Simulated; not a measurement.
**Settings compared: HfNCl**

Launch command:

```bash
dft run input.yaml --threads 1 --pin off --max-ram 2560MiB --backend cpu --events-out ev --progress --plain --runs-dir out
```

The input file (plane waves):

```yaml
crystal:
  lattice:
    - [4.038231, 0.0, 0.0]
    - [0.0, 3.493195, 0.0]
    - [0.0, 0.0, 8.479647]
  atoms:
    - { symbol: Cl, position: [0.25, 0.25, 0.3393] }
    - { symbol: Cl, position: [0.75, 0.75, 0.6607] }
    - { symbol: "N", position: [0.25, 0.25, 0.959] }
    - { symbol: "N", position: [0.75, 0.75, 0.041] }
    - { symbol: Hf, position: [0.25, 0.75, 0.1] }
    - { symbol: Hf, position: [0.75, 0.25, 0.9] }
  symmetry: { tolerance: 0.0003 }
kpoints:
  mp_grid: { grid: [5, 5, 2], shift: [0, 0, 0] }
magnetization:
  spin_polarized: false
scf:
  occupations: { method: fermi_dirac }
hamiltonian:
  pseudopotentials: { kind: paw }
  xc: pbe
basis:
  ecutwfc: 420
output:
  forces: true
  stress: true
  eigenvalues: true
relax:
  max_steps: 40
  cell: {}
```

Origin of the cell: a known structure type with other elements, at an estimated volume, so it need not be a known compound.

The smearing width isn't typed, so it takes its default of 0.1 eV.

Output of this run (shortened):

```
SCF iter   1: F=—  HF=-34380.404514 eV  Δρ=1.59e-3  dr2=1.36e-3
SCF iter   2: F=—  HF=-34380.405597 eV  Δρ=8.41e-4  dr2=3.65e-4
SCF iter   3: F=—  HF=-34380.406272 eV  Δρ=3.14e-4  dr2=1.04e-4
SCF iter   4: F=—  HF=-34380.406328 eV  Δρ=6.29e-5  dr2=4.46e-6
SCF iter   5: F=—  HF=-34380.406349 eV  Δρ=3.49e-5  dr2=1.38e-6
SCF iter   6: F=—  HF=-34380.406351 eV  Δρ=1.24e-5  dr2=3.57e-7
SCF iter   7: F=-34380.406351 eV  HF=-34380.406351 eV  Δρ=5.31e-6  dr2=4.66e-8
relax step   1: F+E_penalty+E_count = -34380.406351 eV  Δ(F+E_penalty+E_count) = +0.000e0 eV  max|allowed force component| = 1.968e0 eV/Å  Δτ_max = 0.0000 Å  P = +3.552 GPa  Ω = 119.617 Å³  ( […]
relax step   2: F+E_penalty+E_count = -34380.508098 eV  Δ(F+E_penalty+E_count) = -1.017e-1 eV  max|allowed force component| = 1.269e0 eV/Å  Δτ_max = 0.1923 Å  P = +0.977 GPa  Ω = 125.875 Å³ […]
relax step   3: F+E_penalty+E_count = -34380.632675 eV  Δ(F+E_penalty+E_count) = -1.246e-1 eV  max|allowed force component| = 8.092e-2 eV/Å  Δτ_max = 0.0921 Å  P = +0.028 GPa  Ω = 124.564 Å³ […]
relax step   4: F+E_penalty+E_count = -34380.635709 eV  Δ(F+E_penalty+E_count) = -3.034e-3 eV  max|allowed force component| = 3.766e-2 eV/Å  Δτ_max = 0.0361 Å  P = +0.097 GPa  Ω = 126.065 Å³ […]
relax step   5: F+E_penalty+E_count = -34380.635802 eV  Δ(F+E_penalty+E_count) = -9.259e-5 eV  max|allowed force component| = 3.114e-2 eV/Å  Δτ_max = 0.0347 Å  P = +0.005 GPa  Ω = 127.834 Å³ […]
[… 4 lines left out …]
relax step  10: F+E_penalty+E_count = -34380.648469 eV  Δ(F+E_penalty+E_count) = +1.897e-4 eV  max|allowed force component| = 4.277e-4 eV/Å  Δτ_max = 0.0021 Å  P = -0.002 GPa  Ω = 131.335 Å³ […]
relax step  11: F+E_penalty+E_count = -34380.652715 eV  Δ(F+E_penalty+E_count) = -4.246e-3 eV  max|allowed force component| = 4.899e-4 eV/Å  Δτ_max = 0.0000 Å  P = +0.016 GPa  Ω = 131.335 Å³  stress off target by 5.60e-2 GPa […]
relax step  12: F+E_penalty+E_count = -34380.652059 eV  Δ(F+E_penalty+E_count) = +6.556e-4 eV  max|allowed force component| = 3.764e-3 eV/Å  Δτ_max = 0.0152 Å  P = +0.008 GPa  Ω = 132.101 Å³ […]
relax step  13: F+E_penalty+E_count = -34380.651246 eV  Δ(F+E_penalty+E_count) = +8.136e-4 eV  max|allowed force component| = 4.086e-3 eV/Å  Δτ_max = 0.0144 Å  P = +0.002 GPa  Ω = 132.836 Å³ […]
relax step  14: F+E_penalty+E_count = -34380.653225 eV  Δ(F+E_penalty+E_count) = -1.980e-3 eV  max|allowed force component| = 3.944e-3 eV/Å  Δτ_max = 0.0000 Å  P = +0.006 GPa  Ω = 132.836 Å³  stress off target by 4.67e-2 GPa […]
SCF 14 converged in 6 iterations: F = -34380.653225 eV  dr2 = 2.01e-11
basis re-selected at this cell: Δ(F+E_penalty+E_count) = -1.980e-3 eV, ΔP = +0.004 GPa vs the last step (what re-selecting the basis moved, of the pressure what is left beyond the Pulay corre […]
SCF converged after 6 iterations
Free energy (F): -34380.653225 eV
Harris-Foulkes:  -34380.653225 eV  (|F-HF|=3.64e-11)
Internal energy: -34380.653221 eV  (E = F + TS)
E sigma→0 (E₀):  -34380.653223 eV
Entropy (-TS):   -0.000004 eV (-0.001 meV/atom)
Fermi energy:    8.231813 eV
--- Per-component energies (eV) ---
  E_band       = -570.925925
  E_kinetic    = 1425.112807
  E_local      = -24287.182389  (includes V_loc(G=0)·N_el)
  E_nonlocal   = -2338.487497
  E_hartree    = 11370.598925
  E_xc         = -933.938020
  E_vxc        = -928.372430  (∫ρ·V_xc dr)
  E_paw        = -15427.351788  (= ΣΔE_a)
  E_vpaw       = 2816.805858  (= ΣTr[D̂ρ^β])
  E_aug_tail   = 0.000368  (compensation charges beyond the density's cutoff)
  E_ewald      = -4189.405628
  E_smearing   = -0.000004  (= −TS)
  Σ components = -34380.653225   (vs F -34380.653225, Δ=0.00e0)
--- Forces (eV/Å), atoms counted from 1 ---
  atom   1  Cl     0.000000     0.000000     0.002868
  atom   2  Cl     0.000000    -0.000000    -0.002868
  atom   3  N      0.000000    -0.000000    -0.003944
  atom   4  N      0.000000     0.000000     0.003944
  atom   5  Hf     0.000000     0.000000     0.001914
  atom   6  Hf     0.000000    -0.000000    -0.001914
  max |Σ_I F_I| component: 2.17e-19 eV/Å
--- Stress (GPa, compression-positive) ---
       -0.005271       0.000000      -0.000000
        0.000000      -0.022479       0.000000
       -0.000000       0.000000       0.046729
  P = ⅓ Tr σ = 0.0063 GPa (0.063 kbar)
--- Relaxed structure (11 steps of the walk, 11 accepted, 3 SCFs on fresh bases) ---
  F+E_penalty+E_count = -34380.653225 eV   max|allowed force component| = 3.944e-3 eV/Å   (the final SCF, on the basis selected at the relaxed cell)
  cell:  # Å, volume = 132.8355 Å³
    - [4.153974, 0.0, 0.0]
    - [0.0, 3.505558, 0.0]
    - [0.0, 0.0, 9.122067]
  atoms:
    - { symbol: Cl, position: [0.250000, 0.250000, 0.307295] }
    - { symbol: Cl, position: [0.750000, 0.750000, 0.692705] }
    - { symbol: N, position: [0.250000, 0.250000, 0.962406] }
    - { symbol: N, position: [0.750000, 0.750000, 0.037594] }
    - { symbol: Hf, position: [0.250000, 0.750000, 0.095926] }
    - { symbol: Hf, position: [0.750000, 0.250000, 0.904074] }
```

The same input was run again with these changes:

1. `magnetization` { spin_polarized: false } → { spin_polarized: true } (starts: random); `scf.convergence.dr2_threshold` default → 1.0e-09; typed moments: Cl1 -2, Cl2 -1, N3 2, N4 1, Hf5 -4, Hf6 0.5
2. `hamiltonian.xc` pbe → lda; `scf.algorithm` default → density_mixing
3. `scf.convergence.dr2_threshold` default → 0.0001
4. `scf.occupations.method` fermi_dirac → tetrahedron; `hamiltonian.hubbard` default → { sites: [{ species: Hf, l: d, u_eff: 4.0 }], double_counting: fll }

```csv
run,end,SCF iterations,volume (Å³/atom),max force component (eV/Å),moment (μB),ΔE(σ→0) (meV/atom)
base,converged,105,22.14,0.004,–,0
1,converged,130,22.12,0.003,0.00,0.00
2,converged,70,18.38,0.002,–,–
3,converged,48,21.93,0.004,–,0.07
4,converged,136,22.74,0.002,–,–
```

Energies are compared only where functional, datasets, charge and starting cell are the same.

Caveats of the base run: no spin-orbit coupling, though heavy elements are present; the relaxation held the start's symmetry, so the end may be a saddle point.

Run 1: a starting moment was lost; typed moments were cut to what the open shells hold.
Run 3: the SCF threshold is loose for forces.
Run 4: forces and stress under tetrahedra may miss the slope of the energy.

The base run took 95 s on 1 thread of Arm Neoverse V2 (shared host), peak memory 0.41 GiB, from the program's own first density.
